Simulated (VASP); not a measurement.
**Results of a VASP single-point calculation on HfS2 (1T (CdI2) bulk)**

POSCAR

```
Hf S
 1.0000000000000000
     3.6302959599184668   -0.0000000000290267    0.0000000000000000
    -1.8151479799340957    3.1439285245599193   -0.0000000000000000
     0.0000000000000000    0.0000000000000000    5.8783581970002343
 Hf  S
   1   2
Cartesian
 -0.0000000000000000 -0.0000000000000000 -0.0000000000000000
  0.0000000000167586  2.0959523496969368  1.4380108257884179
  1.8151479799676122  1.0479761748339551  4.4403473712118142
```

The gap between bands v and c is 1.83 eV and the least direct gap is 2.80 eV. The largest force is 0.20 eV/Å.

Band v is the last that the valence electrons fill when counted band by band, and c is the next. Levels in eV from the top of v:

```csv
point,v−1,v,c,c+1
Γ,-0.13,-0.02,2.83,2.83
M,-2.21,-1.55,1.96,5.09
K,-2.43,-1.92,3.47,4.69
A,-0.28,-0.28,2.78,2.78
L,-1.28,-1.05,1.83,5.07
H,-2.05,-2.05,3.71,4.33
```

Task: Which of these levels of theory gave these results?
A. LDA
B. PBE with spin–orbit coupling
C. HSE06
D. PBE0
E. PBE
F. r²SCAN
G. PBEsol

Result: C.

The INCAR was:

```
ISTART = 1
LREAL = .FALSE.
PREC = Accurate
NBANDS = 18
ALGO = Normal
ENCUT = 520
HFSCREEN = 0.2079
ISMEAR = 0
IBRION = -1
SIGMA = 0.01
EDIFF = 1E-7
GGA = PE
LHFCALC = .TRUE.
NELM = 120
LWAVE = .FALSE.
ISIF = 2
LASPH = .TRUE.
LCHARG = .FALSE.
AEXX = 0.25
PRECFOCK = Fast
NSW = 0
```

The HSE06 single point behind this (3 atoms in its input) needed 26 min of wall time on one MPI rank of Intel Xeon 6975P-C. Launch command: `mpirun -np 1 vasp_std`. The host was shared, so the time is rough.
